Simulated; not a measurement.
# Property card for PrTaH$_{2}$

Theory: DFT PBE, scalar-relativistic, plane waves, PAW, and for the lanthanide a 4f-in-core norm-conserving potential.

Plane waves to 660 eV, a k mesh through Γ of 10×10×10 on the computed 8-atom cell and Gaussian smearing (0.10 eV); no spin polarisation.

The structure is relaxed at this level of theory with its symmetry kept, and needn't be the ground state of this composition.

Space group I4/mcm (No. 140), tetragonal, a = 6.149 Å, c = 6.308 Å. Pr has 8 H at 2.86 Å, 4 Ta at 3.07 Å and 2 Pr at 3.15 Å; Ta is surrounded by 4 H at 1.97 Å and 4 Pr at 3.07 Å; around H lie 2 Ta at 1.97 Å, 1 H at 2.36 Å and 4 Pr at 2.86 Å.

```json
{"Volume per atom": "100.6 bohr³", "Kohn–Sham band gap": "none (metal)", "Density of states at the Fermi level": "4.4 states/eV per cell"}
```

Spin-orbit coupling is left out, which matters for the bands of heavy elements.

Another cell of PrTaH2 relaxed alike, in P4/mmm, lies 0.31 eV/atom lower, so this cell isn't the stable form at this level.

The cell was found from a structure generator's guess, not taken from experiment.

The lanthanide is trivalent by construction, without f bands, f moments or other valences.

Wall-clock times, where recorded: PBE single point (8 atoms), 2.2 min; PBE cell relaxation (2 runs, 4 to 8 atoms), 94 s to 3.3 min each. They ran on one thread of Arm Neoverse V1. Each time covers all that its run computed. The hosts were shared, so the times are rough. The program was a development build.
